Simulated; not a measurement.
**BaAgF$_{3}$ (Cmcm) at 2 levels of theory**

One geometry, relaxed with PBE; plane waves with PAW potentials, scalar-relativistic. No spin polarisation. Gaps are the least over mesh and band path; pressure is positive in compression.

```
Ba Ag F
1.0
     1.92566   -5.95684    0.00000
     1.92566    5.95684    0.00000
     0.00000    0.00000    8.03849
Ba Ag F
2 2 6
Direct
  0.74836 0.25164 0.25000
  0.25164 0.74836 0.75000
  0.00000 0.00000 0.00000
  0.00000 0.00000 0.50000
  0.09309 0.90691 0.25000
  0.90691 0.09309 0.75000
  0.34479 0.65521 0.05977
  0.34479 0.65521 0.44023
  0.65521 0.34479 0.94023
  0.65521 0.34479 0.55977
```

| level | cutoff (eV) | k mesh | gap (eV) | pressure (GPa) |
| --- | --- | --- | --- | --- |
| PBE | 420 | 8×8×4 | 2.11 | 0.0 |

**Question.** What comes out on the same cell with PBEsol?

**Answer.**
```json
{"level": "PBEsol", "cutoff (eV)": "420", "k mesh": "8×8×4", "gap (eV)": "1.96", "pressure (GPa)": "-3.5"}
```

Spin-orbit coupling matters for the bands of heavy elements and is left out.

The structure comes from a proposed guess; another structure or a mixture of phases may lie lower.

Wall time of the runs with 10 atoms in the input, where recorded: PBE cell relaxation (2 runs), 56 s to 8.4 min each; PBE single point, 6.7 min; PBEsol single point, 7 min. They ran on one thread of Intel Xeon Platinum 8375C (Ice Lake). This isn't a like-for-like benchmark. The hosts were shared, and the program was a development build.
